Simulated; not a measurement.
# NaBe₂: from a trial structure to a relaxed crystal

Computed with DFT PBE, scalar-relativistic, plane waves, PAW. Cutoff 420 eV, Γ-centred k mesh, Gaussian smearing, no spin polarisation in the final step.

NaBe₂ was placed on the beta-cristobalite structure type (Fd-3m, No. 227), with Na in place of Si, Be in place of O, at a guessed volume.

```yaml
crystal:
  lattice:
    - [0.00000, 3.64280, 3.64280]
    - [3.64280, 0.00000, 3.64280]
    - [3.64280, 3.64280, 0.00000]
  atoms:
    - { symbol: Na, position: [0.50000, 0.50000, 0.50000] }
    - { symbol: Na, position: [0.75000, 0.75000, 0.75000] }
    - { symbol: Be, position: [0.62500, 0.62500, 0.62500] }
    - { symbol: Be, position: [0.12500, 0.62500, 0.62500] }
    - { symbol: Be, position: [0.62500, 0.62500, 0.12500] }
    - { symbol: Be, position: [0.62500, 0.12500, 0.62500] }
```

Cell and atoms relax at zero pressure; the relaxation can't lower the symmetry of the start. After a coarse first stage the cell is made exact in the group found at 0.06 Å.

The zero of energy is the elements' standard structures at the same level; no fitted shifts are applied.

Task: Which crystal results?

Result: It keeps Fd-3m (No. 227). The result has the beta-cristobalite structure. Conventional cell: a = 13.510 Å. Na has 4 Be at 2.92 Å; Be has 2 Na at 2.92 Å.

```cif
data_structure
_symmetry_space_group_name_H-M 'Fd-3m:1'
_symmetry_Int_Tables_number 227
_cell_length_a 13.5099
_cell_length_b 13.5099
_cell_length_c 13.5099
_cell_angle_alpha 90.000
_cell_angle_beta 90.000
_cell_angle_gamma 90.000
_cell_volume 2465.77
loop_
_atom_site_label
_atom_site_type_symbol
_atom_site_symmetry_multiplicity
_atom_site_Wyckoff_symbol
_atom_site_fract_x
_atom_site_fract_y
_atom_site_fract_z
_atom_site_occupancy
Na1 Na 8 a 0.50000 0.00000 0.50000 1
Be1 Be 16 c 0.12500 0.12500 0.12500 1
```

Task: What are its volume, energy, density and gap?

Result: The volume per atom is 102.74 Å³, the density is 0.22 g/cm³ and the energy over the elements is 2.30 eV/atom. The gap on the 6×6×6 mesh is 0 eV (a metal).

The final run used a 6×6×6 mesh on its 6-atom cell and 0.10 eV smearing. For metals, differences of a few meV/atom aren't resolved. A structure relaxed within its symmetry needn't be a true minimum.

Cost: 3 runs of about 0.78 core-minutes in all, on Intel Xeon 6975P-C (Granite Rapids) (shared hosts).